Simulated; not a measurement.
The cell below belongs to a search over invented structures; it isn't taken from experiment.

Input and command of a plane-wave DFT calculation:

```yaml
crystal:
  lattice:
    - [4.07673973, 0.0, 0.0]
    - [-2.03836987, 3.53056017, 0.0]
    - [0.0, 0.0, 6.66062386]
  atoms:
    - { symbol: Dy, position: [0.33333333, 0.66666667, 0.75] }
    - { symbol: Dy, position: [0.66666667, 0.33333333, 0.25] }
    - { symbol: Zn, position: [0.0, 0.0, 0.25] }
    - { symbol: Zn, position: [0.0, 0.0, 0.75] }
basis:
  ecutwfc: 630
kpoints:
  mp_grid: { grid: [6, 6, 3] }
hamiltonian:
  xc: pbe
  pseudopotentials:
    kind: paw
    paw: { Dy: "pseudopotentials/pbe/nc/lanthanide_3plus/Dy.nc.paw" }
scf:
  occupations: { method: gaussian, width: 0.2 }
  lower_state_search: "off"
output:
  forces: true
  stress: true
  eigenvalues: true
relax:
  adjacent_minimum: "off"
  f_tol: 0.08
  max_steps: 16
  cell: { stress_tol: 0.8 }
```

```bash
dft run input.yaml --threads 1 --pin off --max-ram 2816MiB --backend cpu --events-out ev --progress --plain --runs-dir out
```

Processor: Arm Neoverse V1, 1 thread, on a host shared with other jobs.

Problem. Estimate time, memory and problem size.

Solution. About 69 s, peak memory 0.4 GiB. It solves 28 bands at 14 k points (after reduction by symmetry) with about 3457 plane waves (on the last cell), in 85 SCF iterations over 13 ionic steps.

With its 4f electrons in the core of a norm-conserving potential, the lanthanide is trivalent by construction, without f bands, f moments or other valences.
